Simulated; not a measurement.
**Calculated field gradients at the nuclei for TaNO**

The cell is a structure deposited in the COD, its atoms then relaxed with PBE in this cell.

```
Ta N O
1.0
     6.49310   -1.94545    0.00000
     6.49310    1.94545    0.00000
    -2.01263    0.00000    6.41719
Ta N O
4 4 4
Direct
  0.60279 0.60279 0.20760
  0.39721 0.39721 0.79240
  0.31029 0.31029 0.19477
  0.68971 0.68971 0.80523
  0.75950 0.75950 0.14821
  0.24050 0.24050 0.85179
  0.44546 0.44546 0.13675
  0.55454 0.55454 0.86325
  0.13382 0.13382 0.21104
  0.86618 0.86618 0.78896
  0.35975 0.35975 0.49327
  0.64025 0.64025 0.50673
```

Atoms are numbered from 1 in the order listed; like atoms form one site, named after its first atom.

Level of theory: DFT, PBE, plane waves and PAW, with spin–orbit coupling, 420 eV cutoff, Γ-centred 8×8×5 k-points, Fermi–Dirac smearing 0.02 eV.

V_zz is the principal component of the electric field gradient with the largest magnitude, η = (V_xx − V_yy)/V_zz and C_Q = eQV_zz/h. Directions are in the Cartesian axes of the cell vectors above, for the atom listed; none is given where the gradient is under 0.02 or η is above 0.95.

| site | first atom | first shell | V_zz (10²¹ V/m²) | η | direction of V_zz (x, y, z) |
| --- | --- | --- | --- | --- | --- |
| Ta1 | 1 | 3 O at 1.92–1.99 Å, 3 N at 1.95–2.21 Å | -6.07 | 0.28 | 0.83 0.00 0.56 |
| Ta3 | 3 | 4 N at 1.91–2.21 Å, 2 O at 1.92–2.33 Å | 13.61 | 0.12 | 0.96 0.00 0.26 |
| N5 | 5 | 4 Ta at 2.05–2.21 Å | -0.54 | 0.33 | 0.79 0.00 0.61 |
| N7 | 7 | 3 Ta at 1.91–2.21 Å | -1.90 | 0.80 | 0.99 0.00 0.13 |
| O9 | 9 | 3 Ta at 1.99–2.33 Å | -2.81 | 0.85 | 0.03 0.00 1.00 |
| O11 | 11 | 2 Ta at 1.92 Å, angle 175° | 1.30 | 0.55 | 0.05 0.00 1.00 |

At O11 V_zz points along the line of its two bonds (within 4°).

With these PAW files V_zz is typically within 2 to 3 % of all-electron values, but misses above 10 % occur on Ta.

Hardware: 4 threads of Intel Xeon 6975P-C (Granite Rapids) (x86_64; 16 cores open to the job, memory cap 8.0 GiB, no GPU), a shared host with a load of 0.5 a core. Wall time 95 s, CPU time 6 min, peak memory 3.1 GiB.
